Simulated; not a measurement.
Single points with r2SCAN, PAW, spin-restricted, at the geometries given.

Task: Rank them by formation energy per atom at these unrelaxed geometries, against the elements' usual phases, most negative first.
A.
MgAu (500 eV, 6×6×5 mesh on the cell that ran, as a rule the primitive one, fermi-dirac 0.1 eV)
```cif
data_structure
_symmetry_space_group_name_H-M 'P 1'
_symmetry_Int_Tables_number 1
_cell_length_a 3.2686
_cell_length_b 3.2863
_cell_length_c 3.3147
_cell_angle_alpha 89.659
_cell_angle_beta 89.606
_cell_angle_gamma 90.438
_cell_volume 35.60
loop_
_atom_site_label
_atom_site_type_symbol
_atom_site_fract_x
_atom_site_fract_y
_atom_site_fract_z
_atom_site_occupancy
Au1 Au 0.52320 0.47941 0.54758 1
Mg1 Mg 0.00220 0.99013 0.00745 1
```
B.
Rb2NaRhF6 (500 eV, 4×4×4 mesh on the cell that ran, as a rule the primitive one, fermi-dirac 0.0248 eV)
```
Na Rh Rb F
1.0
     0.00307    4.18197    4.34219
     4.21612    0.01695    4.32831
     4.23704    4.18901   -0.00397
Na Rh Rb F
1 1 2 6
Cartesian
  4.2844 4.1873 4.3414
  8.4249 8.3619 8.6548
  2.0517 2.1835 2.2771
  6.3702 6.3482 6.4518
  1.9504 4.2139 4.4315
  4.1494 1.9848 4.3132
  6.3889 4.1783 4.2166
  4.2524 6.3215 4.2509
  4.1944 4.2320 2.0115
  4.1947 4.2077 6.6411
```
C.
RbH3I (500 eV, 4×4×4 mesh on the cell that ran, as a rule the primitive one, fermi-dirac 0.1 eV)
```
CELL_PARAMETERS angstrom
4.99464 0.00892 -0.06752
0.00892 4.71447 -0.09319
-0.06752 -0.09319 4.75005
ATOMIC_POSITIONS crystal
Rb 0.99783 0.00620 0.98864
I 0.50902 0.50344 0.50153
H 0.99111 0.49653 0.48809
H 0.49961 0.99497 0.50909
H 0.49763 0.48964 0.99413
```

Result: B (-2.64 eV), A (-0.60 eV), C (0.51 eV).

Origins: RbH3I, a cell with some sites substituted; MgAu, a cell with some sites substituted; Rb2NaRhF6, a strained cell with displaced atoms. Caveats for one or more cells: odd electron count without spin polarisation, so a magnetic state may lie lower; the k mesh is coarse if the cell is a metal; an odd or shifted mesh can miss the band edges, so this level's true gap may be smaller.

Timing: 3 timed runs behind this (inputs of 2 to 10 atoms) took 24 s to 2.1 min of wall time each, on 2 threads (processor not recorded). The program was a development build.
